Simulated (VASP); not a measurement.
CdO, 2 atoms in the cell. It takes space group Pm-3m (No. 221, cubic). The conventional cell has a = 2.559 Å, b = 2.559 Å, c = 2.559 Å, α = 90.00°, β = 90.00°, γ = 90.00°. Cd (site symmetry m-3m) has 8 O at 2.22 Å as nearest neighbours. O (site symmetry m-3m) has 8 Cd at 2.22 Å as nearest neighbours. The cell was built by a generator and needn't be a form met in nature.

- Program: VASP 6.6.1
- Task: relaxation of cell and atoms
- Functional: PBE
- Potentials or basis: VASP PAW PBE potentials, release 64 (Cd, O)
- Cutoff: 520 eV
- k mesh: 14 × 14 × 14
- Occupations: gaussian, width 0.1 eV
- Spin: no spin polarisation
- Target pressure: 150 GPa
- Further INCAR settings: ALGO = Normal; EDIFF = 1e-07; IBRION = 2; EDIFFG = -0.002; NSW = 80; ISIF = 3
- Target pressure: 150 GPa

Potentials or basis: VASP PAW PBE potentials, release 64 (Cd, O).

Command:

```console
$ cat potpaw_PBE.64/Cd/POTCAR potpaw_PBE.64/O/POTCAR > POTCAR
$ mpirun -np 1 vasp_std > vasp.out
```

Hardware: 1 thread of Intel(R) Xeon(R) Platinum 8259CL CPU @ 2.50GHz (Skylake/Cascade Lake), on a shared host.

Task: Estimate the wall time of this run.

Result: Run time: 18 s on 1 thread of Intel(R) Xeon(R) Platinum 8259CL CPU @ 2.50GHz (Skylake/Cascade Lake), on a shared host, peak memory 0.15 GiB. Counts: scf iterations 13, k points 120, ion steps 1.
